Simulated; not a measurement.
**Bi2Pd: a short molecular-dynamics run**

What does Bi2Pd do over 20 steps of 0.5 fs under a Langevin thermostat at 300 K? The cell is an element-swapped structure of 6 atoms, taken as it stands, without a relaxation.

All numbers below are computed with an electronic-structure code (DFT PBE, plane waves, PAW, scalar-relativistic, no spin polarisation).

The cell holds 6 atoms (Bi4Pd2): a = 5.722 Å, b = 5.722 Å, c = 5.722 Å, α = 105.56°, β = 105.56°, γ = 117.61°.

Structure file:

```cif
data_structure
_symmetry_space_group_name_H-M 'P 1'
_symmetry_Int_Tables_number 1
_cell_length_a 5.7217
_cell_length_b 5.7217
_cell_length_c 5.7217
_cell_angle_alpha 105.563
_cell_angle_beta 105.563
_cell_angle_gamma 117.606
_cell_volume 141.99
loop_
_atom_site_label
_atom_site_type_symbol
_atom_site_fract_x
_atom_site_fract_y
_atom_site_fract_z
_atom_site_occupancy
Pd1 Pd 0.25000 0.25000 0.00000 1
Pd2 Pd 0.75000 0.75000 0.00000 1
Bi1 Bi 0.66560 0.16560 0.83120 1
Bi2 Bi 0.16560 0.33440 0.50000 1
Bi3 Bi 0.33440 0.83440 0.16880 1
Bi4 Bi 0.83440 0.66560 0.50000 1
```

The structure above is the start of the run; the results belong to its end.

| quantity | value |
| --- | --- |
| length | 20 steps of 0.5 fs |
| temperature, first and last step | 250 and 227 K |
| temperature, second half | mean 241 K, from 219 to 257 K |
| potential energy, second half | +0 meV/atom from the start |
| mean square displacement, second half | Bi 0.000, Pd 0.000 Å² |

Against a set 300 K the second half averages 241 K, going from 252 to 227 K over that half. No atom gets farther than 0.02 Å from its start, with the drift of the whole removed, against a typical distance of 3.0 Å between sites at the start. A run of 10 fs with 6 atoms shows the motion but fixes no equilibrium value. The k-mesh is coarse for this cell.

**Question.** Which input and command would start the first run of this session?

A: The one that was run. It is one of several that fit.

Contents of input.yaml:

```yaml
crystal:
  lattice:
    - [-3.460817, 3.460817, 2.963763]
    - [3.460817, -3.460817, 2.963763]
    - [3.460817, 3.460817, -2.963763]
  atoms:
    - { symbol: Pd, position: [0.25, 0.25, 0.0] }
    - { symbol: Pd, position: [0.75, 0.75, 0.0] }
    - { symbol: Bi, position: [0.6656, 0.1656, 0.8312] }
    - { symbol: Bi, position: [0.1656, 0.3344, 0.5] }
    - { symbol: Bi, position: [0.3344, 0.8344, 0.1688] }
    - { symbol: Bi, position: [0.8344, 0.6656, 0.5] }
kpoints:
  mp_grid: { grid: [3, 3, 3] }
magnetization:
  spin_polarized: false
scf:
  occupations: { method: gaussian, width: 0.1 }
hamiltonian:
  pseudopotentials: { kind: paw }
  xc: pbe
basis:
  ecutwfc: 420
md:
  timestep: 0.5
  n_steps: 20
  ensemble: nvt_langevin
  temperature: 300.0
  initial_velocities: maxwell_boltzmann
  seed: 912214
```

Launch:

```console
> dft run input.yaml --threads 2 --pin off --max-ram 2560MiB --backend cpu --events-out ev --progress --plain --runs-dir out
```

Cost: the run behind this (6 atoms in its input) needed 75 s (wall time) on 2 threads (processor not recorded). The program was a development build.
